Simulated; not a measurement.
All numbers below come from an electronic-structure code, DFT PBE, scalar-relativistic, plane waves, PAW. Settings: cutoff 420 eV, Γ-centred meshes spaced at most about 0.3 Å⁻¹ (2π included), Gaussian smearing. No spin polarisation.

Temperature and zero-point effects are left out.

Compare these two cells of Ga2GeO5, each relaxed at this level.

A.

```cif
data_structure
_symmetry_space_group_name_H-M 'Pmc2_1'
_symmetry_Int_Tables_number 26
_cell_length_a 3.0608
_cell_length_b 7.8779
_cell_length_c 8.2630
_cell_angle_alpha 90.000
_cell_angle_beta 90.000
_cell_angle_gamma 90.000
_cell_volume 199.24
loop_
_atom_site_label
_atom_site_type_symbol
_atom_site_symmetry_multiplicity
_atom_site_Wyckoff_symbol
_atom_site_fract_x
_atom_site_fract_y
_atom_site_fract_z
_atom_site_occupancy
Ga1 Ga 2 b 0.50000 0.59685 0.66044 1
Ga2 Ga 2 a 0.00000 0.25252 0.49457 1
Ge1 Ge 2 b 0.50000 0.89097 0.34648 1
O1 O 2 b 0.50000 0.71852 0.47127 1
O2 O 2 b 0.50000 0.09573 0.43666 1
O3 O 2 b 0.50000 0.37351 0.58512 1
O4 O 2 a 0.00000 0.63948 0.78008 1
O5 O 2 a 0.00000 0.89236 0.22538 1
```

B.

```cif
data_structure
_symmetry_space_group_name_H-M 'Cmcm'
_symmetry_Int_Tables_number 63
_cell_length_a 3.7080
_cell_length_b 9.9125
_cell_length_c 9.7168
_cell_angle_alpha 90.000
_cell_angle_beta 90.000
_cell_angle_gamma 90.000
_cell_volume 357.14
loop_
_atom_site_label
_atom_site_type_symbol
_atom_site_symmetry_multiplicity
_atom_site_Wyckoff_symbol
_atom_site_fract_x
_atom_site_fract_y
_atom_site_fract_z
_atom_site_occupancy
Ga1 Ga 8 f 0.50000 0.36659 0.43238 1
Ge1 Ge 4 c 0.00000 0.18450 0.25000 1
O1 O 8 f 0.00000 0.05452 0.38474 1
O2 O 8 f 0.00000 0.31003 0.41107 1
O3 O 4 c 0.00000 0.25548 0.75000 1
```

Question: Which would you expect to be lower, and how large is the difference?

Answer: A is lower, by 7 meV/atom. A has space group Pmc2_1 (No. 26), 12.5 Å³/atom and a gap of 1.96 eV on its mesh; B has space group Cmcm (No. 63), 11.2 Å³/atom and a gap of 2.39 eV. Counting O atoms around Ga and Ge (those within 1.25 times the shortest such distance or 1.15 times the sum of covalent radii; a plus sign parts nearer from farther groups; a slash parts the counts of unlike sites), A has Ga 4/5+1, Ge 4 and B has Ga 4+2, Ge 6. The lower one is the more open, so pressure narrows the difference. In A, around Ga on its first site lie 4 O at 1.83–1.87 Å; around Ge lie 4 O at 1.71–1.83 Å; O on its first site is surrounded by 1 Ge at 1.71 Å and 1 Ga at 1.83 Å; 5 more sites not described. In B, Ga is surrounded by 4 O at 1.92–1.95 Å, 1 O at 2.15 Å and 1 O at 2.32 Å; Ge is surrounded by 6 O at 1.84–2.00 Å; O on a site of symmetry m is surrounded by 1 Ge at 1.84 Å and 2 Ga at 1.92–1.94 Å; 2 more sites not described. Both come from invented guesses.

Kohn–Sham gaps at this level usually fall short of measured ones. Cells relaxed within their symmetry can be saddle points.
